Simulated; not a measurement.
The calculation used DFT PBE, scalar-relativistic, plane waves, PAW. Settings of the last relaxation (6-atom cell): 420 eV, 10×10×10 k points, Gaussian smearing of 0.02 eV, no spin polarisation.

Energies over the elements count from the elements' standard structures at the same level (O₂ as a molecule), with no fitted energy shifts.

Question: Give a relaxed trial structure of an orthorhombic semiconductor made of O and Zr, with a gap near 1.9 eV, a formation energy near −2.37 eV/atom and a density near 3.2 g/cm³, in a cell of 6 atoms. Its symmetry should be Imma (No. 74).

Answer: ZrO₂, space group Imma (No. 74). Zr is surrounded by 4 O at 2.05 Å, 4 O at 2.90 Å, 2 Zr at 2.96 Å and 2 Zr at 3.20 Å; O is surrounded by 2 Zr at 2.05 Å.

```cif
data_structure
_symmetry_space_group_name_H-M 'Imma'
_symmetry_Int_Tables_number 74
_cell_length_a 2.9558
_cell_length_b 5.7681
_cell_length_c 15.0736
_cell_angle_alpha 90.000
_cell_angle_beta 90.000
_cell_angle_gamma 90.000
_cell_volume 256.99
loop_
_atom_site_label
_atom_site_type_symbol
_atom_site_symmetry_multiplicity
_atom_site_Wyckoff_symbol
_atom_site_fract_x
_atom_site_fract_y
_atom_site_fract_z
_atom_site_occupancy
Zr1 Zr 4 e 0.50000 0.75000 0.95370 1
O1 O 8 h 0.00000 0.52285 0.91796 1
```

The volume per atom is 21.4 Å³, the density is 3.2 g/cm³ and the energy over the elements is −2.373 eV/atom. The gap on the 10×10×10 mesh of the 6-atom cell is 1.86 eV.

The cell was found from a structure generator's guess, not taken from experiment. Other answers may fit too; this one was computed.

No dispersion correction is applied, so the spacing and binding between layers, chains or molecules are poorly described. Kohn–Sham gaps at this level usually fall short of measured ones. Symmetry constrained the relaxation, so the result can be a saddle point.

Wall time of the runs with 6 atoms in the input, where recorded: PBE single point, 3.1 s; PBE cell relaxation (3 runs), 57 s to 21 min each. They ran on one thread of Intel Xeon Platinum 8488C (Sapphire Rapids). Launch command: `dft run input.yaml --threads 1 --pin off --max-ram 2560MiB --backend cpu --events-out ev --progress --plain --runs-dir out`. This isn't a like-for-like benchmark. The hosts were shared, so the times are rough. The program was a development build.
